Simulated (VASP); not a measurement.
# AgI (Fm-3m) in VASP: settings compared, part 2 of 2

VASP 6.6.1.

**3. Single point, PBEsol**

The input, INCAR:

```
ALGO = Normal ; EDIFF = 1E-6
ENCUT = 520 ; GGA = PS
ISIF = 2 ; ISMEAR = -1
LASPH = True ; LCHARG = True
LELF = True ; LREAL = False
LVHAR = True ; LWAVE = False
NBANDS = 16 ; NELM = 80
PREC = Accurate ; SIGMA = 0.1
```

The input, KPOINTS:

```
k-points
0
Gamma
  5 5 5
```

The input, POSCAR:

```
AgI
1.0
    0.0000000000      3.1207940000      3.1207940000
    3.1207940000      0.0000000000      3.1207940000
    3.1207940000      3.1207940000      0.0000000000
Ag I
1 1
Direct
    0.5000000000      0.5000000000      0.5000000000
    0.0000000000      0.0000000000      0.0000000000
```

Potentials or basis: VASP PAW PBE potentials, release 64 (Ag, I).

Command:

```sh
$ cat potpaw_PBE.64/Ag/POTCAR potpaw_PBE.64/I/POTCAR > POTCAR
$ mpirun -np 1 vasp_std > vasp.out
```

It took 30 s on 1 thread of Intel Xeon Platinum 8175M at 2.50GHz (Skylake/Cascade Lake), shared host; peak memory 0.19 GiB.

Results (log left out):

```yaml
Free_energy: -5.2355 eV
Pressure: -4.1 GPa
Band_gap_on_the_k_mesh: 0.89 eV, indirect (least direct gap 2.01 eV)
```

Levels at points of the mesh, in eV from the valence-band top:
| k point | band 6 | band 7 | band 8 | band 9 | band 10 | band 11 | band 12 | band 13 |
| --- | --- | --- | --- | --- | --- | --- | --- | --- |
| (0.00, 0.00, 0.00) | -2.87 | -1.12 | -1.12 | -1.12 | 0.89 | 8.18 | 8.18 | 8.18 |

Caveat: the PAW data sets were made with another functional, which shifts forces and pressure a little; spin-orbit coupling is left out, which moves the levels of the heavy elements; an odd mesh through Γ misses points on the zone boundary, where band edges often lie.

**4. Single point, PBE**

The input, INCAR:

```
PREC = Accurate
ENCUT = 520
EDIFF = 1E-7
ISMEAR = -1
SIGMA = 0.1
LREAL = F
LASPH = T
NELM = 60
ALGO = Normal
ISIF = 2
LWAVE = F
LCHARG = F
GGA = PE
NBANDS = 16
```

The input, KPOINTS:

```
regular mesh
0
Gamma
  5 5 5
```

POSCAR is that of step 3.

Potentials or basis: VASP PAW PBE potentials, release 64 (Ag, I).

Command:

```sh
$ cat potpaw_PBE.64/Ag/POTCAR potpaw_PBE.64/I/POTCAR > POTCAR
$ mpirun -np 1 vasp_std > vasp.out
```

OUTCAR:

```text
PREC = Accurate
   ENCUT = 520
   EDIFF = 1E-7
   ISMEAR = -1
   LREAL = F
   LASPH = T
   NELM = 60
   ISIF = 2
   GGA = PE

 ion  position               nearest neighbor table
   1  0.500  0.500  0.500-   2 3.12   2 3.12   2 3.12   2 3.12   2 3.12   2 3.12
   2  0.000  0.000  0.000-   1 3.12   1 3.12   1 3.12   1 3.12   1 3.12   1 3.12

  LATTYP: Found a face centered cubic cell.
 ALAT       =     6.2415880000

  Lattice vectors:

 A1 = (   0.0000000000,   3.1207940000,   3.1207940000)
 A2 = (   3.1207940000,   0.0000000000,   3.1207940000)
 A3 = (   3.1207940000,   3.1207940000,   0.0000000000)

Analysis of symmetry for initial positions (statically):
=====================================================================
 Subroutine PRICEL returns:
 Original cell was already a primitive cell.

 Routine SETGRP: Setting up the symmetry group for a
 face centered cubic supercell.

 Subroutine GETGRP returns: Found 48 space group operations
 (whereof 48 operations were pure point group operations)
 out of a pool of 48 trial point group operations.

[... 145 lines left out ...]

  energy without entropy =       -4.58248936  energy(sigma->0) =       -4.58288286

 E-fermi :   4.6662     XC(G=0):  -9.2665

 val. band max:        4.0108930717   @ k =  -0.2000   0.2000   0.0000
 cond. band min:       5.0434827128   @ k =   0.0000   0.0000   0.0000
 fundamental gap:      1.0325896411
 Fermi energy:         4.6662125812

 k-point     1 :       0.0000    0.0000    0.0000
  band No.  band energies     occupation
      1      -8.4779      2.00000
      2       1.1119      2.00000
      3       1.1119      2.00000
      4       1.1543      2.00000
      5       1.1543      2.00000
      6       1.1543      2.00000
[... 167 lines left out ...]
      3       0.4870      2.00000
      4       0.7568      2.00000
      5       1.3498      2.00000
      6       1.3607      2.00000
[... 8 lines left out ...]
     15      15.1118      0.00000
     16      17.0724      0.00000

------------------------ aborting loop because EDIFF is reached ----------------------------------------

  FORCE on cell =-STRESS in cart. coord.  units (eV):
  Direction    XX          YY          ZZ          XY          YZ          ZX
  --------------------------------------------------------------------------------------
  -------------------------------------------------------------------------------------
  Total       -0.4583214     -0.4583214     -0.4583214     -0.0000000      0.0000000     -0.0000000
  in kB      -12.0796794    -12.0796794    -12.0796794     -0.0000000      0.0000000     -0.0000000
  external PRESSURE =     -12.0796794 kB  Pullay stress =       0.0000000 kB

 VOLUME and BASIS-vectors are now :
 -----------------------------------------------------------------------------
  energy-cutoff  :      520.00
  volume of cell :       60.79
      direct lattice vectors                 reciprocal lattice vectors
     0.000000000  3.120794000  3.120794000    -0.160215637  0.160215637  0.160215637
     3.120794000  0.000000000  3.120794000     0.160215637 -0.160215637  0.160215637
     3.120794000  3.120794000  0.000000000     0.160215637  0.160215637 -0.160215637

 POSITION                                       TOTAL-FORCE (eV/Angst)
 -----------------------------------------------------------------------------------
      3.12079      3.12079      3.12079        -0.000000     -0.000000     -0.000000
      0.00000      0.00000      0.00000         0.000000      0.000000      0.000000
 -----------------------------------------------------------------------------------
    total drift:                                0.000000      0.000000      0.000000

  FREE ENERGIE OF THE ION-ELECTRON SYSTEM (eV)
  ---------------------------------------------------
  free  energy   TOTEN  =        -4.5832763590 eV

  energy  without entropy=       -4.5824893600  energy(sigma->0) =       -4.58288286
```

stdout:

```text
POSCAR found type information on POSCAR AgI
 POSCAR found :  2 types and       2 ions
 scaLAPACK will be used
 LDA part: xc-table for (Slater+PW92), standard interpolation
 POSCAR, INCAR and KPOINTS ok, starting setup
 FFT: planning ... GRIDC
 FFT: planning ... GRID_SOFT
 FFT: planning ... GRID
 WAVECAR not read
 entering main loop
```

It took 26 s on 1 thread of Intel Xeon Platinum 8175M at 2.50GHz (Skylake/Cascade Lake), shared host; peak memory 0.2 GiB.

What came out:

```
Free energy            : -4.5833 eV
Pressure               : -1.2 GPa
Band gap on the k mesh : 1.03 eV, indirect (least direct gap 2.14 eV)
```

Levels at points of the mesh, in eV from the valence-band top:
```
           k point  band 6  band 7  band 8  band 9  band 10  band 11  band 12  band 13
(0.00, 0.00, 0.00)   -2.86   -1.10   -1.10   -1.10     1.03     8.25     8.25     8.25
```

Caveat: spin-orbit coupling is left out, which moves the levels of the heavy elements; an odd mesh through Γ misses points on the zone boundary, where band edges often lie. A hybrid or GW would open this gap; PBE tends to underestimate it.
